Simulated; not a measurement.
Method: DFT PBE, scalar-relativistic, plane waves, PAW. Settings: cutoff 420 eV, Γ-centred meshes spaced at most about 0.3 Å⁻¹, and about 0.25 Å⁻¹ or finer for metals (2π included), Gaussian smearing. No spin polarisation in the final relaxations.

Temperature and zero-point effects are left out.

Two relaxed structures of LuP₂Au:

A.

Space group P4/mmm (No. 123). a = 4.447 Å, b = 4.447 Å, c = 3.564 Å, α = 90.00°, β = 90.00°, γ = 90.00°
| atom | site | symmetry | x | y | z |
| --- | --- | --- | --- | --- | --- |
| Lu | 1a | 4/mmm | 0.0000 | 0.0000 | 0.0000 |
| P | 2e | mmm. | 0.0000 | 0.5000 | 0.5000 |
| Au | 1c | 4/mmm | 0.5000 | 0.5000 | 0.0000 |

B.

Space group R-3m:H (No. 166). a = 4.804 Å, b = 4.804 Å, c = 15.743 Å, α = 90.00°, β = 90.00°, γ = 120.00°
```tsv
atom	site	symmetry	x	y	z
Lu	3a	-3m	0.0000	0.0000	0.0000
P	6c	3m	0.6667	0.3333	0.9812
Au	3b	-3m	0.6667	0.3333	0.8333
```

Problem. Which is lower in energy, and by how much?

Solution. A is lower, by 0.30 eV/atom. A has space group P4/mmm (No. 123), 17.6 Å³/atom and no gap on its mesh; B has space group R-3m (No. 166), 26.2 Å³/atom and no gap. Counting P atoms around Au and Lu (those within 1.25 times the shortest such distance or 1.15 times the sum of covalent radii), A has Lu 8, Au 8 and B has Lu 6, Au 2. The denser one is the lower, and pressure would at first widen the difference. In A, Lu is surrounded by 8 P at 2.85 Å, 4 Au at 3.14 Å and 2 Lu at 3.56 Å; P is surrounded by 4 Au at 2.85 Å, 4 Lu at 2.85 Å, 4 P at 3.14 Å and 2 P at 3.56 Å; Au is surrounded by 8 P at 2.85 Å, 4 Lu at 3.14 Å and 2 Au at 3.56 Å. In B, around Lu lie 6 P at 2.79 Å; P has 1 Au at 2.33 Å, 3 Lu at 2.79 Å and 3 P at 2.84 Å; Au is surrounded by 2 P at 2.33 Å. Both come from invented guesses. A third cell relaxed alike, in Pmmm, lies 74 meV/atom below the lower of the two.

These runs have no spin–orbit coupling, which can matter for Au. Cells relaxed within their symmetry can be saddle points.

Cost: 3 of the runs behind this (PBE cell relaxation; inputs of 4 atoms) took 1.9 to 3.6 min of wall time each, on one thread of Arm Neoverse V2. Launch command: `dft run input.yaml --threads 1 --pin off --max-ram 2560MiB --backend cpu --events-out ev --progress --plain --runs-dir out`. The hosts were shared, and the program was a development build.
